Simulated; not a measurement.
Method: DFT PBE, scalar-relativistic, plane waves, PAW. All cells share a 420 eV cutoff and Γ-centred k meshes spaced at most about 0.3 Å⁻¹ (about 0.25 or finer for metals, 2π included). No spin polarisation.

All energies are static (0 K, no zero-point motion).

Two relaxed structures of Ta2SiI2O:

A. Space group Immm (No. 71), orthorhombic, a = 3.963 Å, b = 6.927 Å, c = 12.635 Å. Ta has 1 O at 1.93 Å, 2 Si at 2.50 Å, 2 I at 2.88 Å and 1 Ta at 3.06 Å; Si has 4 Ta at 2.50 Å and 4 I at 3.14 Å; I is surrounded by 2 Ta at 2.88 Å and 2 Si at 3.14 Å; around O lie 2 Ta at 1.93 Å.

B. Space group P4mm (No. 99), tetragonal, a = 4.102 Å, c = 8.873 Å. Ta is surrounded by 2 O at 2.11 Å, 2 Si at 2.58 Å, 4 Ta at 2.90 Å and 2 I at 3.05 Å; around Si lie 4 Ta at 2.58 Å, 4 O at 3.56 Å and 5 I at 3.83 Å; around I on its first site lie 4 Ta at 3.05 Å, 4 O at 3.39 Å, 1 Si at 3.83 Å and 4 I at 3.85 Å; I on its second site is surrounded by 4 Si at 3.83 Å, 4 I at 3.85 Å, 4 I at 4.10 Å and 1 O at 4.30 Å; O is surrounded by 4 Ta at 2.11 Å, 4 I at 3.39 Å, 4 Si at 3.56 Å, 4 O at 4.10 Å and 1 I at 4.30 Å.

Question: Which form is favoured at zero pressure, and by what margin per atom?

Answer: B is lower, by 239 meV/atom. A has space group Immm (No. 71), 28.9 Å³/atom and no gap on its mesh; B has space group P4mm (No. 99), 24.9 Å³/atom and no gap. The shortest distance is 1.93 Å (Ta–O) in A and 2.11 Å (Ta–O) in B. Both come from invented guesses. The lowest form computed isn't among them: it has space group I4mm (No. 107), 26.6 Å³/atom and lies 207 meV/atom below the best shown.

No dispersion correction is applied, so the spacing and binding between layers, chains or molecules are poorly described (Immm, P4mm), and this can change margins and order among such cells. Spin–orbit coupling, which can matter for I and Ta, is left out. Cells relaxed within their symmetry can be saddle points. Some candidate types were left out of the draw beforehand, so a known form may be missing.
